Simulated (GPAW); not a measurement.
# TiSe (Pm-3m) in GPAW: single point with PBE+U

Aim: the single point of TiSe with PBE+U.

Program: GPAW 26.7.0. These are calculated values, not measurements. Logs are shortened: lines on timing, memory, paths and dates and some standing lists are left out, and cuts for length are marked. The log counts tension as positive stress, the text compression.

### 1 Starting point

Symmetry: Pm-3m, No. 221, cubic system. Conventional cell: a = 3.403 Å, b = 3.403 Å, c = 3.403 Å, α = 90.00°, β = 90.00°, γ = 90.00°. Ti (site symmetry m-3m) has 8 Se at 2.95 Å as nearest neighbours. Se (site symmetry m-3m) has 8 Ti at 2.95 Å as nearest neighbours.

The cell comes from a database or a generator and needn't be the stable form of this composition.

### 2 Single point, PBE+U, collinear spin, ferromagnetic start

The input, run.py:

```python
from ase.dft.bandgap import bandgap
from ase.io import read, write
from ase.units import GPa
from gpaw import GPAW, PW

atoms = read('TiSe.xyz')
atoms.set_initial_magnetic_moments([2.0, 0.0])

calc = GPAW(mode=PW(600),
            xc='PBE',
            kpts={'size': (6, 6, 6), 'gamma': True},
            occupations={'name': 'methfessel-paxton', 'order': 0, 'width': 0.05, 'fixmagmom': True},
            setups={'Ti': ':d,3.0'},
            nbands=19,
            convergence={'density': 1e-05, 'energy': 1e-05},
            maxiter=150,
            txt='gpaw.txt')
atoms.calc = calc
energy = atoms.get_potential_energy()
forces = atoms.get_forces()
stress = atoms.get_stress()
calc.write('gs.gpw')
write('result.traj', atoms)
print(f'Energy: {energy:.6f} eV')
print('Forces (eV/A):')
print(forces.round(4))
print('Stress (GPa):', (stress / GPa).round(3))
print('Moments:', calc.get_magnetic_moments().round(3))
print('Fermi levels:', calc.get_fermi_levels().round(4), 'eV')
```

The input, TiSe.xyz:

```xyz
2
Lattice="3.4034008100 0.0000000000 0.0000000000 0.0000000000 3.4034008100 0.0000000000 0.0000000000 0.0000000000 3.4034008100" Properties=species:S:1:pos:R:3 pbc="T T T"
Ti     0.0000000000      0.0000000000      0.0000000000
Se     1.7017004050      1.7017004050      1.7017004050
```

Potentials or basis: GPAW PAW data sets (gpaw-data 1.2.1), pw.

Launch:

```sh
> OMP_NUM_THREADS=1 python run.py
```

gpaw.txt:

```text
__  _  _
 | _ |_)|_||  |
 |__||  | ||/\| - 26.7.0

Input parameters:
  mode=PW(ecut=600.0),
  convergence={'density': 1e-05, 'energy': 1e-05},
  kpts=MonkhorstPack(size=(6, 6, 6), gamma=True),
  maxiter=150,
  nbands=19,
  occupations=Occupations(name='methfessel-paxton', order=0, width=0.05, fixmagmom=True),
  setups={'Ti': ':d,3.0'},
  xc=XC(name='PBE')

Diagonalizing LCAO Hamiltonian
Converting LCAO to pw mode
   .-------.
  /|       |
 * |       |
 | |  Se   |
 | .-------.
 |/       /
 Ti------*

Atoms  # Å, Bohr magnetons
|   | symbol |        x |        y |        z |    initial magnetic moments |
|---|--------|----------|----------|----------|-----------------------------|
| 0 |     Ti | 0.000000 | 0.000000 | 0.000000 | ( 0.0000,  0.0000,  2.0000) |
| 1 |     Se | 1.701700 | 1.701700 | 1.701700 | ( 0.0000,  0.0000,  0.0000) |

Unit cell  # Å
| periodic |        x |        y |        z |  lengths |    angles |
|----------|----------|----------|----------|----------|-----------|
|      yes | 3.403401 | 0.000000 | 0.000000 | 3.403401 | 90.000000 |
|      yes | 0.000000 | 3.403401 | 0.000000 | 3.403401 | 90.000000 |
|      yes | 0.000000 | 0.000000 | 3.403401 | 3.403401 | 90.000000 |

Number of symmetries: 48
Symmetry operations  # r_c * U_cc + t_c -> r_c
|    | kind |            matrix            |
|----|------|------------------------------|
|  0 |  E   |  1, 0, 0,  0, 1, 0,  0, 0, 1 |
|  1 |  σ   |  1, 0, 0,  0, 1, 0,  0, 0,-1 |
|  2 |  σ   |  1, 0, 0,  0, 0, 1,  0, 1, 0 |
|  3 |  C4  |  1, 0, 0,  0, 0, 1,  0,-1, 0 |
|  4 |  C4  |  1, 0, 0,  0, 0,-1,  0, 1, 0 |
|  5 |  σ   |  1, 0, 0,  0, 0,-1,  0,-1, 0 |
|  6 |  σ   |  1, 0, 0,  0,-1, 0,  0, 0, 1 |
|  7 |  C2  |  1, 0, 0,  0,-1, 0,  0, 0,-1 |
|  8 |  σ   |  0, 1, 0,  1, 0, 0,  0, 0, 1 |
|  9 |  C2  |  0, 1, 0,  1, 0, 0,  0, 0,-1 |
| 10 |  C3  |  0, 1, 0,  0, 0, 1,  1, 0, 0 |
| 11 |  S6  |  0, 1, 0,  0, 0, 1, -1, 0, 0 |
| 12 |  S6  |  0, 1, 0,  0, 0,-1,  1, 0, 0 |
| 13 |  C3  |  0, 1, 0,  0, 0,-1, -1, 0, 0 |
| 14 |  C4  |  0, 1, 0, -1, 0, 0,  0, 0, 1 |
| 15 |  S4  |  0, 1, 0, -1, 0, 0,  0, 0,-1 |
| 16 |  C3  |  0, 0, 1,  1, 0, 0,  0, 1, 0 |
| 17 |  S6  |  0, 0, 1,  1, 0, 0,  0,-1, 0 |
| 18 |  σ   |  0, 0, 1,  0, 1, 0,  1, 0, 0 |
| 19 |  C4  |  0, 0, 1,  0, 1, 0, -1, 0, 0 |
| 20 |  C2  |  0, 0, 1,  0,-1, 0,  1, 0, 0 |
| 21 |  S4  |  0, 0, 1,  0,-1, 0, -1, 0, 0 |
| 22 |  S6  |  0, 0, 1, -1, 0, 0,  0, 1, 0 |
| 23 |  C3  |  0, 0, 1, -1, 0, 0,  0,-1, 0 |
| 24 |  S6  |  0, 0,-1,  1, 0, 0,  0, 1, 0 |
| 25 |  C3  |  0, 0,-1,  1, 0, 0,  0,-1, 0 |
| 26 |  C4  |  0, 0,-1,  0, 1, 0,  1, 0, 0 |
| 27 |  σ   |  0, 0,-1,  0, 1, 0, -1, 0, 0 |
| 28 |  S4  |  0, 0,-1,  0,-1, 0,  1, 0, 0 |
| 29 |  C2  |  0, 0,-1,  0,-1, 0, -1, 0, 0 |
| 30 |  C3  |  0, 0,-1, -1, 0, 0,  0, 1, 0 |
| 31 |  S6  |  0, 0,-1, -1, 0, 0,  0,-1, 0 |
| 32 |  C4  |  0,-1, 0,  1, 0, 0,  0, 0, 1 |
| 33 |  S4  |  0,-1, 0,  1, 0, 0,  0, 0,-1 |
| 34 |  S6  |  0,-1, 0,  0, 0, 1,  1, 0, 0 |
| 35 |  C3  |  0,-1, 0,  0, 0, 1, -1, 0, 0 |
| 36 |  C3  |  0,-1, 0,  0, 0,-1,  1, 0, 0 |
| 37 |  S6  |  0,-1, 0,  0, 0,-1, -1, 0, 0 |
| 38 |  σ   |  0,-1, 0, -1, 0, 0,  0, 0, 1 |
[... 106 lines left out ...]

    Using partial waves for Se as LCAO basis

Reference energy: -89327.546412  # eV

eigensolver:
  PPCG
  Converge bands: occupied
  niter=2

density mixing:
  MSR1-Mixer
  Pratt-step length: 0.05
  Maximum mixing coefficient: 0.75
  Old densities: 10
  SVD Regularization: 0.005
  Good broyden scale: 1.0
  Trust region scale: 1.0
  Backstep threshold: 4.0
  History deletion threshold: 6.0
  Fourier metric: weight=20.0, sigma=0.015

occupation numbers:
  Fixed magnetic moment: 2.000
  Methfessel-Paxton:
    width: 0.0500  # eV
    order: 0

poisson solver:
  ecut: 4800.0  # eV

xc functional:
  name: PBE with 2 nearest neighbor stencil

convergence criteria:
- Maximum integral of absolute [dens]ity change: 1e-05 electrons / valence electron
- Maximum [total energy] change in last 3 cyles: 1e-05 eV / valence electron
- Maximum integral of absolute [eigenst]ate change: 4e-08 eV^2 / valence electron
maximum number of iterations: 150

SCF iterations
|iter     | |      energy | eigst |  dens |  magmom |
|---------|-|-------------|-------|-------|---------|
|iter:   1| |   -9.126056 | -0.05 |       |  +2.0032|
|iter:   2| |   -9.122926 | -2.84 | -1.19 |  +2.0031|
|iter:   3| |   -9.200014 | -2.45 | -1.23 |  +2.0015|
|iter:   4| |   -9.275373 | -2.84 | -1.54 |  +2.0006|
|iter:   5| |   -9.465332 | -2.64 | -1.69 |  +1.9999|
|iter:   6| |   -9.792059 | -2.68 | -1.57 |  +2.0000|
|iter:   7| |   -9.702653 | -3.24 | -1.56 |  +2.0000|
|iter:   8| |   -9.958135 | -2.50 | -1.62 |  +2.0000|
|iter:   9| |  -10.007667 | -3.39 | -1.89 |  +2.0000|
|iter:  10| |  -10.028451 | -2.90 | -2.14 |  +2.0000|
|iter:  11| |  -10.031885 | -3.42 | -2.38 |  +2.0000|
|iter:  12| |  -10.034164 | -4.30 | -2.61 |  +2.0000|
|iter:  13| |  -10.034157 | -5.73 | -3.43 |  +2.0000|
|iter:  14| |  -10.034173c| -6.39 | -3.64 |  +2.0000|
|iter:  15| |  -10.034173c| -7.92c| -4.76 |  +2.0000|
|iter:  16| |  -10.034173c| -7.85c| -4.98 |  +2.0000|
|iter:  17| |  -10.034173c| -8.95c| -5.81c|  +2.0000|

Converged in 17 steps
Energy contributions relative to reference atoms: (reference = -89327.546412)

Energy contributions:
  Kinetic:          19.349192
  Coulomb:         -15.233711
  Zero:             -0.217482
  External:          0.000000
  Xc:              -13.932122
  Entropy:          -0.000101
  Spinorbit:         0.000000
  ----------------------------
  Free energy:     -10.034224
  Extrapolated:    -10.034173

dipole moment: (-10.662608, -10.662608, -10.662608)  # |e|*Ang

Total magnetic moment: (0.000000, 0.000000, 2.000000)

Local magnetic moments
|        x |        y |         z |
|----------|----------|-----------|
| 0.000000 | 0.000000 |  1.500637 |  # Ti   0
| 0.000000 | 0.000000 | -0.027866 |  # Se   1

Fermi levels: 8.818, 8.377
Eigenvalues  # (at kpt = [0.000, 0.000, 0.000])
| band index |      eig [eV] | occ [0-1] |      eig [eV] | occ [0-1] |
|------------|---------------|-----------|---------------|-----------|
|          0 |       -49.143 |     1.000 |       -47.538 |     1.000 |
|          1 |       -25.428 |     1.000 |       -23.828 |     1.000 |
|          2 |       -25.428 |     1.000 |       -23.828 |     1.000 |
|          3 |       -25.428 |     1.000 |       -23.828 |     1.000 |
|          4 |        -6.081 |     1.000 |        -6.034 |     1.000 |
|          5 |         5.429 |     1.000 |         7.015 |     1.000 |
[... 9 lines left out ...]
|         15 |        15.354 |     0.000 |        17.497 |     0.000 |
|         16 |        22.454 |     0.000 |        23.066 |     0.000 |
|        ... |               |           |               |           |
|         18 |        22.454 |     0.000 |        23.066 |     0.000 |

No gap
No difference between direct/indirect transitions

Forces  # eV/Ang
|       x |       y |       z |
|---------|---------|---------|
| 0.00000 | 0.00000 | 0.00000 |  # Ti   0
| 0.00000 | 0.00000 | 0.00000 |  # Se   1

Stress tensor  # eV/Ang^3
|         x |         y |         z |
|-----------|-----------|-----------|
| -0.010104 |  0.000000 |  0.000000 |
|  0.000000 | -0.010104 |  0.000000 |
|  0.000000 |  0.000000 | -0.010104 |

# Writing to gs.gpw (mode='')
```

stdout:

```text
Energy: -10.034173 eV
Forces (eV/A):
[[0. 0. 0.]
 [0. 0. 0.]]
Stress (GPa): [-1.619 -1.619 -1.619  0.     0.     0.   ]
Moments: [ 1.501 -0.028]
Fermi levels: [8.8184 8.3771] eV
```

Wall time 27 s (1 thread of Arm Neoverse V1, shared host); peak memory 0.16 GiB.

What came out:

```
Free energy  : -10.0342 eV
Pressure     : 1.6 GPa
Net moment   : 2.00 μB per cell
Site moments : Ti +1.50; Se -0.03 μB
```

Caveat: the gap line of the log is wrong at fixed moment; the total moment is fixed, so each spin has its own Fermi level. The state reached can hang on the start; a lower one may exist.
